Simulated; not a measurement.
input.yaml

```yaml
crystal:
  lattice:
    - [2.4144563129, 0.0, 0.0]
    - [-1.2072281565, 2.0909805033, 0.0]
    - [0.0, 0.0, 7.859428361]
  atoms:
    - { symbol: Co, position: [1.0, 1.0, 1.0] }
    - { symbol: Co, position: [1.0, 1.0, 0.5] }
    - { symbol: Co, position: [0.3333333333, 0.6666666667, 0.25] }
    - { symbol: Co, position: [0.6666666667, 0.3333333333, 0.75] }
hamiltonian:
  xc: pbesol
  pseudopotentials:
    kind: paw
    paw:
      Co: "pseudopotentials/Co.paw"
basis:
  ecutwfc: 420
  fft_grid_basis: typed
kpoints:
  mp_grid: { grid: [20, 20, 6], shift: [0, 0, 0] }
magnetization:
  spin_polarized: false
scf:
  occupations: { method: fermi_dirac, width: 0.1 }
```

Output

```
Warning: the record states the generating functional pbe (its physics header spells it `PBE`), which answers neither for hamiltonian.xc's functional nor for the pbesol family's — results may be inconsistent (PPs are generated against a specific XC)
Engine: dft, x86_64-unknown-linux-gnu
Pseudopotentials: kind: paw
Pseudopotential: Co, paw, valence charge 17, recommended cutoff 420 eV (normal) 
Functional definition: PBEsol
  exchange = pbesol_x
  correlation = pbesol_c
Crystal: 4 atoms, lattice volume = 39.679 Å³
Basis set: ecut = 420 eV, 741 PW (Γ)
Bands: 41, of which v1, the nominal top of the filled ones, is band 34 counted from 1 (33 counted from 0)
Symmetry: 24 space group operations
Space group: P63/mmc (ITA 194), of the structure as read, at distance tolerance 3.4e-5 Å
k-points: 176 of 2400
Non-local potential: Co, projectors of the file, l = 0: 3, l = 1: 2, l = 2: 3, l = 3: 1
PAW form: soft (Blöchl's): semilocal exchange-correlation on the pseudo side does not see the compensation charge
PAW frozen core: Co, regenerated for the run's functional, and the local potential with it (the file was generated under x = pbe(κ = 0.804, μ = 0.2195149727645171), c = pbe(β = 0.06672455060314922))
PAW one-centre angular grid: Co, 590 points (default); XC on 64 Gauss nodes
Initial density: superposition of atomic densities (neutral atoms: chi_scale 0, normalization atom), corrected by the library's trained network
Initial wavefunctions: pseudopotential atomic-orbital guess
Functional: x = pbesol(κ = 0.804, μ = 0.12345679012345678), c = pbesol(β = 0.046)
SCF iter   1: F=—  HF=-20371.497253 eV  |F-HF|=—  |Δ(HF+E_count)|=         —  Δρ=2.86e-2  dr2=1.85e-1  ethr=1.77e-3  ⟨swp⟩=5.2  Hψ=21671  notcnv=0  defer=12
SCF iter   2: F=—  HF=-20371.471911 eV  |F-HF|=—  |Δ(HF+E_count)|=   2.53e-2  Δρ=1.16e-2  dr2=3.82e-2  ethr=2.72e-4  ⟨swp⟩=2.3  Hψ=10221  notcnv=0  defer=22
SCF iter   3: F=—  HF=-20371.467664 eV  |F-HF|=—  |Δ(HF+E_count)|=   4.25e-3  Δρ=1.88e-3  dr2=1.28e-3  ethr=5.61e-5  ⟨swp⟩=1.6  Hψ=8485  notcnv=0  defer=22
SCF iter   4: F=—  HF=-20371.467580 eV  |F-HF|=—  |Δ(HF+E_count)|=   8.46e-5  Δρ=3.26e-4  dr2=2.05e-5  ethr=1.88e-6  ⟨swp⟩=1.8  Hψ=8290  notcnv=0  defer=22
SCF iter   5: F=—  HF=-20371.467599 eV  |F-HF|=—  |Δ(HF+E_count)|=   1.90e-5  Δρ=2.08e-4  dr2=4.62e-6  ethr=3.01e-8  ⟨swp⟩=2.0  Hψ=10489  notcnv=0  defer=22
SCF iter   6: F=—  HF=-20371.467597 eV  |F-HF|=—  |Δ(HF+E_count)|=   1.71e-6  Δρ=3.71e-5  dr2=1.99e-7  ethr=6.79e-9  ⟨swp⟩=2.0  Hψ=11004  notcnv=0  defer=22
SCF iter   7: F=-20371.467597 eV  HF=-20371.467597 eV  |F-HF|=1.00e-8  |Δ(HF+E_count)|=   4.17e-8  Δρ=8.07e-6  dr2=1.21e-8  ethr=1.47e-10  ⟨swp⟩=2.6  Hψ=15267  notcnv=0
SCF 1 converged in 7 iterations: F = -20371.467597 eV  dr2 = 1.21e-8
SCF converged after 7 iterations
Free energy (F): -20371.467597 eV
Harris-Foulkes:  -20371.467597 eV  (|F-HF|=1.00e-8)
Internal energy: -20371.167982 eV  (E = F + TS)
E sigma→0 (E₀):  -20371.317790 eV
Entropy (-TS):   -0.299615 eV (-74.904 meV/atom)
Fermi energy:    20.577394 eV
--- Per-component energies (eV) ---
  E_band       = -851.463442
  E_kinetic    = 1827.819453
  E_local      = -10804.234068  (includes V_loc(G=0)·N_el)
  E_nonlocal   = 1816.105189
  E_hartree    = 4538.349654
  E_xc         = -635.541533
  E_vxc        = -824.130982  (∫ρ·V_xc dr)
  E_paw        = -5926.666650  (= ΣΔE_a)
  E_vpaw       = -1943.726868  (= ΣTr[D̂ρ^β])
  E_aug_tail   = 0.000345  (compensation charges beyond the density's cutoff)
  E_ewald      = -11187.754050
  E_core_change = 0.753677  (= ΣΔE_core)
  E_smearing   = -0.299615  (= −TS)
  E_closure    = -0.000000  (closes the sum)
  Σ components = -20371.467597   (vs F -20371.467597, Δ=0.00e0)
```

Launched by

```sh
dft run input.yaml --threads 2 --pin off --max-ram 5120MiB --backend cpu --events-out ev --progress --plain --runs-dir out
```

On 2 threads of Intel(R) Xeon(R) Platinum 8375C CPU @ 2.90GHz (Ice Lake) (shared host) this took about 5.7 s of wall time and 11 s of CPU time.
